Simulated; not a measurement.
input.yaml

```yaml
crystal:
  lattice:
    - [-1.6864009901, 1.6864009901, 1.6864009901]
    - [1.6864009901, -1.6864009901, 1.6864009901]
    - [1.6864009901, 1.6864009901, -1.6864009901]
  atoms:
    - { symbol: Ga, position: [0.0, 0.0, 0.0] }
hamiltonian:
  xc: pbe
  pseudopotentials:
    kind: paw
    paw:
      Ga: "pseudopotentials/Ga.paw"
basis:
  ecutwfc: 420
  fft_grid_basis: typed
kpoints:
  mp_grid: { grid: [21, 21, 21], shift: [0, 0, 0] }
magnetization:
  spin_polarized: false
scf:
  occupations: { method: fermi_dirac, width: 0.1 }
```

Output

```
Engine: dft, x86_64-unknown-linux-gnu
Pseudopotentials: kind: paw
Pseudopotential: Ga, paw, valence charge 13, recommended cutoff 420 eV (normal) 
Functional definition: PBE
  parameter kappa = 0.804
  parameter beta = 0.06672455060314922
  exchange = pbe_x(kappa = kappa, mu = beta*pi^2/3)
  correlation = pbe_c(beta = beta)
Crystal: 1 atoms, lattice volume = 19.184 Å³
Basis set: ecut = 420 eV, 369 PW (Γ)
Bands: 11, of which v1, the nominal top of the filled ones, is band 7 counted from 1 (6 counted from 0)
Symmetry: 48 space group operations
Space group: Im-3m (ITA 229), of the structure as read, at distance tolerance 2.7e-5 Å
k-points: 286 of 9261
Non-local potential: Ga, projectors of the file, l = 0: 2, l = 1: 2, l = 2: 3, l = 3: 1
PAW form: soft (Blöchl's): semilocal exchange-correlation on the pseudo side does not see the compensation charge
PAW one-centre angular grid: Ga, 590 points (default); XC on 64 Gauss nodes
Initial density: superposition of atomic densities (neutral atoms: chi_scale 0, normalization atom), corrected by the library's trained network
Initial wavefunctions: pseudopotential atomic-orbital guess
Functional: x = pbe(κ = 0.804, μ = 0.2195149727645171), c = pbe(β = 0.06672455060314922)
SCF iter   1: F=—  HF=-3782.990199 eV  |F-HF|=—  |Δ(HF+E_count)|=         —  Δρ=1.49e-3  dr2=1.24e-4  ethr=1.77e-3  ⟨swp⟩=5.0  Hψ=18718  notcnv=0
SCF iter   2: F=—  HF=-3782.990092 eV  |F-HF|=—  |Δ(HF+E_count)|=   1.07e-4  Δρ=4.64e-4  dr2=2.92e-5  ethr=9.56e-7  ⟨swp⟩=2.1  Hψ=6623  notcnv=0
SCF iter   3: F=—  HF=-3782.990089 eV  |F-HF|=—  |Δ(HF+E_count)|=   3.44e-6  Δρ=3.64e-4  dr2=7.49e-6  ethr=2.24e-7  ⟨swp⟩=2.0  Hψ=4927  notcnv=0  defer=4
SCF iter   4: F=—  HF=-3782.990088 eV  |F-HF|=—  |Δ(HF+E_count)|=   3.41e-7  Δρ=1.06e-4  dr2=1.04e-6  ethr=5.76e-8  ⟨swp⟩=2.0  Hψ=4928  notcnv=0  defer=4
iter 5 did not close the SCF: its close was put off for the readings that it lacked (scf_convergence_deferred on its scf_iter line)
SCF iter   5: F=-3782.990088 eV  HF=-3782.990088 eV  |F-HF|=6.36e-8  |Δ(HF+E_count)|=   8.18e-7  Δρ=1.99e-5  dr2=4.14e-8  ethr=7.99e-9  ⟨swp⟩=2.0  Hψ=4549  notcnv=0  defer=3
SCF iter   6: F=-3782.990088 eV  HF=-3782.990088 eV  |F-HF|=9.35e-10  |Δ(HF+E_count)|=   1.82e-8  Δρ=2.26e-6  dr2=4.72e-10  ethr=3.19e-10  ⟨swp⟩=1.0  Hψ=9211  notcnv=0
SCF 1 converged in 6 iterations: F = -3782.990088 eV  dr2 = 4.72e-10
SCF converged after 6 iterations
Free energy (F): -3782.990088 eV
Harris-Foulkes:  -3782.990088 eV  (|F-HF|=9.35e-10)
Internal energy: -3782.977201 eV  (E = F + TS)
E sigma→0 (E₀):  -3782.983644 eV
Entropy (-TS):   -0.012887 eV (-12.887 meV/atom)
Fermi energy:    9.505823 eV
--- Per-component energies (eV) ---
  E_band       = -37.594997
  E_kinetic    = 114.431254
  E_local      = -1792.999427  (includes V_loc(G=0)·N_el)
  E_nonlocal   = 421.958276
  E_hartree    = 841.074266
  E_xc         = -69.382883
  E_vxc        = -58.092942  (∫ρ·V_xc dr)
  E_paw        = -1985.170844  (= ΣΔE_a)
  E_vpaw       = -405.039312  (= ΣTr[D̂ρ^β])
  E_aug_tail   = -0.000141  (compensation charges beyond the density's cutoff)
  E_ewald      = -1312.887702
  E_smearing   = -0.012887  (= −TS)
  E_closure    = -0.000000  (closes the sum)
  Σ components = -3782.990088   (vs F -3782.990088, Δ=0.00e0)
```

The run behind this needed 7.9 s on one thread (processor not recorded). The program was a development build.
